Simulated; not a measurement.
A crystal relaxed with r2SCAN has space group Fm-3m (No. 225) and a = 10.830 Å.

```json
{"atom": "Xx", "site": "8c", "x": "0.2500", "y": "0.7500", "z": "0.7500"}
{"atom": "Ti", "site": "4a", "x": "0.0000", "y": "0.0000", "z": "0.0000"}
{"atom": "Br", "site": "24e", "x": "0.7669", "y": "0.0000", "z": "0.0000"}
```

With r2SCAN the valence top lies at Γ and the conduction bottom at X, 1.85 eV higher; the smallest vertical gap, at X, is 1.87 eV. HSE06 gives an indirect gap of 2.76 eV, from Γ to X; the least direct gap is 2.78 eV at X. The PBE gap is indirect, 1.58 eV (Γ to X), below the direct gap of 1.60 eV at X. Meshes: r2SCAN 4×4×4, HSE06 2×2×2, PBE 4×4×4. r2SCAN's ε∞ is 3.5 in all directions.

Question: Which element is Xx?
A. Na
B. Cs
C. Li
D. H

Answer: B. Xx is Cs: Cs2TiBr6 (vacancy-ordered double perovskite). Cs is surrounded by 12 Br at 3.83 Å; Ti is surrounded by 6 Br at 2.52 Å; Br is surrounded by 1 Ti at 2.52 Å and 4 Cs at 3.83 Å.

Calculated for a static, non-magnetic cell.

The runs are scalar-relativistic, without spin-orbit coupling.

The meshes of the hybrids are coarse, so their gaps aren't converged to the digits shown.

Run times: 8 timed runs behind this (inputs of 9 atoms) took 3.8 s to 3.4 min of wall time each (median 22 s), on 4 threads of Arm Neoverse V1. Of these: r2SCAN single point, 7.5 s; PBE band structure, 9 s; r2SCAN relaxation, 26 s; HSE06 single point, 63 s. This isn't a like-for-like benchmark. The hosts were shared, so the times are rough. The program was a development build.
